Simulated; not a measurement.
**Structure search for ZnCd₂Te₃**

Level of theory: DFT PBE, scalar-relativistic, plane waves, PAW. All cells share a 420 eV cutoff and Γ-centred k meshes spaced at most about 0.3 Å⁻¹ (about 0.25 or finer for metals, 2π included). No spin polarisation.

Energies over the elements count from the elements' standard structures at the same level, with no fitted energy shifts.

Temperature and zero-point effects are left out. Larger cells and other orderings weren't all tried, so the list isn't exhaustive. These runs have no spin–orbit coupling, which can matter for Te. Kohn–Sham gaps at this level usually fall short of measured ones. The missing spin–orbit coupling can work the other way here. The reference form of Te is held partly by dispersion forces, which this level lacks.

Invented guesses were relaxed alike, and ends that match in structure were merged. ΔE counts from the first row. Coordination counts Te atoms around Cd and Zn (those within 1.25 times the shortest such distance or 1.15 times the sum of covalent radii). The ends were matched against large subsets of the Crystallography Open Database and the Materials Project, so a missing match doesn't prove that a structure is unreported.

```json
{"#": "1", "reached from": "Zn and Cd ordered on zinc blende sites", "type and space group": "P3m1 (No. 156)", "atoms": "6", "Å³/atom": "34.0", "coordination": "Zn 4, Cd 4", "ΔE (meV/atom)": "0", "gap on mesh (eV)": "0.58", "in databases": "no match"}
{"#": "2", "reached from": "Zn and Cd ordered on wurtzite sites", "type and space group": "P6_3mc (No. 186)", "atoms": "12", "Å³/atom": "34.0", "coordination": "Zn 4, Cd 4", "ΔE (meV/atom)": "5", "gap on mesh (eV)": "0.60", "in databases": "no match"}
{"#": "3", "reached from": "Zn and Cd ordered on rock salt sites", "type and space group": "P-3m1 (No. 164)", "atoms": "6", "Å³/atom": "27.1", "coordination": "Zn 6, Cd 6", "ΔE (meV/atom)": "211", "gap on mesh (eV)": "0.00", "in databases": "no match"}
```

The lowest: Space group P3m1 (No. 156), trigonal, a = 4.571 Å, c = 11.257 Å. Zn is surrounded by 4 Te at 2.68–2.76 Å; around Cd on its first site lie 4 Te at 2.84–2.86 Å; Cd on its second site is surrounded by 4 Te at 2.83–2.85 Å; around Te on its first site lie 4 Cd at 2.84–2.85 Å; Te on its second site has 1 Zn at 2.68 Å and 3 Cd at 2.83 Å; 1 more site not described. Its energy over the elements is −0.449 eV/atom. It lies below the elements, which doesn't yet make it stable against other compounds or structures. An observed structure of this formula, if there is one, may be missing.

```cif
data_structure
_symmetry_space_group_name_H-M 'P3m1'
_symmetry_Int_Tables_number 156
_cell_length_a 4.5713
_cell_length_b 4.5713
_cell_length_c 11.2575
_cell_angle_alpha 90.000
_cell_angle_beta 90.000
_cell_angle_gamma 120.000
_cell_volume 203.73
loop_
_atom_site_label
_atom_site_type_symbol
_atom_site_symmetry_multiplicity
_atom_site_Wyckoff_symbol
_atom_site_fract_x
_atom_site_fract_y
_atom_site_fract_z
_atom_site_occupancy
Zn1 Zn 1 b 0.33333 0.66667 0.66751 1
Cd1 Cd 1 a 0.00000 0.00000 0.99211 1
Cd2 Cd 1 c 0.66667 0.33333 0.33790 1
Te1 Te 1 c 0.66667 0.33333 0.08462 1
Te2 Te 1 b 0.33333 0.66667 0.42969 1
Te3 Te 1 a 0.00000 0.00000 0.73818 1
```

The second: Space group P6_3mc (No. 186), hexagonal, a = 4.565 Å, c = 22.606 Å. Zn has 4 Te at 2.69–2.76 Å; around Cd on its first site lie 4 Te at 2.84–2.85 Å; around Cd on its second site lie 4 Te at 2.84–2.86 Å; Te on its first site has 4 Cd at 2.84–2.85 Å; 2 more sites not described. Counting Te atoms around Cd and Zn, the first and the second both have Zn 4, Cd 4. Cells relaxed within their symmetry can be saddle points. Some structure types and database cells were kept out of the candidates from the start, so a known form may be missing.
